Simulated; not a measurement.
This guess for Sb2S5 is about to be relaxed.

```xyz
7
Lattice="5.1849 -4.0965 0.0000 5.1849 4.0965 0.0000 -2.3272 0.0000 4.5745" Properties=species:S:1:pos:R:3 pbc="T T T"
Sb    1.8088    0.0000    2.9341
Sb    6.2337    0.0000    1.6404
S     0.0000    0.0000    0.0000
S     4.3753   -2.1494    3.4719
S     3.6672   -2.1494    1.1026
S     3.6672    2.1494    1.1026
S     4.3753    2.1494    3.4719
```

Level of theory: DFT PBE, scalar-relativistic, plane waves, PAW. Cutoff 420 eV, Gaussian smearing, Γ-centred meshes. Cell and atoms relax first on a coarse mesh, the cell is then made exact in the group found at 0.06 to 0.08 Å, and last on a converged mesh; the steps can't lower the symmetry of their start. No spin polarisation.

A guess keeps its type if space group and coordination stay and the shape of the cell changes little (axis ratios within about 15 %, angles within 6°); the volume may change.

Q: Does it keep its structure type, or change into something else?

A: It doesn't keep its type. The symmetry stays C2/m (No. 12). The volume per atom shrinks by 15.6 %, from 27.8 to 23.4 Å³. The shortest distance goes from 2.47 Å (S–S) to 2.07 Å (S–S). Counting neighbours within 15 % of an atom's shortest distance, the start has S 2/4, Sb 9 and the end S 1/2, Sb 3. In detail, at the end Sb is surrounded by 3 S at 2.54–2.65 Å; around S on a site of symmetry 2/m lie 2 Sb at 2.54 Å; S on a site of symmetry 1 has 1 S at 2.07 Å and 1 Sb at 2.65 Å.

```cif
data_structure
_symmetry_space_group_name_H-M 'C2/m'
_symmetry_Int_Tables_number 12
_cell_length_a 9.2357
_cell_length_b 9.4664
_cell_length_c 4.0715
_cell_angle_alpha 90.000
_cell_angle_beta 112.908
_cell_angle_gamma 90.000
_cell_volume 327.89
loop_
_atom_site_label
_atom_site_type_symbol
_atom_site_symmetry_multiplicity
_atom_site_Wyckoff_symbol
_atom_site_fract_x
_atom_site_fract_y
_atom_site_fract_z
_atom_site_occupancy
Sb1 Sb 4 i 0.23951 0.00000 0.58434 1
S1 S 2 a 0.00000 0.00000 0.00000 1
S2 S 8 j 0.61689 0.81372 0.67177 1
```

The last run used a 6×6×8 mesh (in the run's order of axes) for its 7-atom cell and Gaussian smearing of 0.10 eV. No dispersion correction is applied, so the spacing and binding between layers, chains or molecules are poorly described. Spin–orbit coupling, which can matter for Sb, is left out. A structure relaxed within its symmetry needn't be a true minimum. Another cell of the same search, in C2/m, lies 42 meV/atom lower, so this cell isn't the stable form at this level.

In counts of neighbours, a slash parts the counts of unlike sites.

Run times: 4 of the runs behind this (PBE cell relaxation; inputs of 7 atoms) took 45 s to 7.4 min of wall time each, on one thread of Intel Xeon Platinum 8259CL (Skylake/Cascade Lake). Launch command: `dft run input.yaml --threads 1 --pin off --max-ram 2560MiB --backend cpu --events-out ev --progress --plain --runs-dir out`. The hosts were shared, and the program was a development build.
